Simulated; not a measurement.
## Kick test of a cell of KHg₂

The structure comes from a generated guess, relaxed at this level; another structure or a mixture of phases may lie lower.

Theory: DFT PBE, scalar-relativistic, plane waves, PAW. Cutoff 420 eV; k points 10×10×8 on the computed 3-atom cell (Γ-centred); Gaussian smearing, width 0.10 eV; no spin polarisation.

The cell below (3 atoms, space group P4/mmm (No. 123)) is relaxed within its symmetry.

```cif
data_structure
_symmetry_space_group_name_H-M 'P 1'
_symmetry_Int_Tables_number 1
_cell_length_a 4.5923
_cell_length_b 4.5923
_cell_length_c 5.6287
_cell_angle_alpha 90.000
_cell_angle_beta 90.000
_cell_angle_gamma 90.000
_cell_volume 118.70
loop_
_atom_site_label
_atom_site_type_symbol
_atom_site_fract_x
_atom_site_fract_y
_atom_site_fract_z
_atom_site_occupancy
K1 K 0.00000 0.00000 0.00000 1
Hg1 Hg 0.00000 0.50000 0.50000 1
Hg2 Hg 0.50000 0.00000 0.50000 1
```

For the test a repeat of it with 6 atoms (edges 4.59, 5.63, 9.18 Å) was strained at random (σ = 1.5 % a component), the atoms were moved at random (σ = 0.10 Å), and all was relaxed again on a coarse 6×4×4 mesh (in the run’s order of axes) with 0.20 eV smearing, with no symmetry imposed.

Spin–orbit coupling, which can matter for Hg, is left out.

Question: Is the structure stable against such a distortion?

Answer: It returns, within 1 meV/atom of the unmoved cell on that mesh and with the same symmetry when read at 0.1 Å (P1 at 0.01 Å, so small strains and shifts remain). No instability shows in this cell; modes of other wave vectors, which need another repeat, aren't tested.

Wall time of the runs, where recorded: PBE single point (6 atoms), 19 s; PBE cell relaxation (2 runs, 3 to 6 atoms), 32 s to 4.6 min each. They ran on one thread of Arm Neoverse V2. Launch command: `dft run input.yaml --threads 1 --pin off --max-ram 3072MiB --backend cpu --events-out ev --progress --plain --runs-dir out`. The times give a sense of scale, and aren't a controlled comparison. The hosts were shared, so the times are rough. The program was a development build.
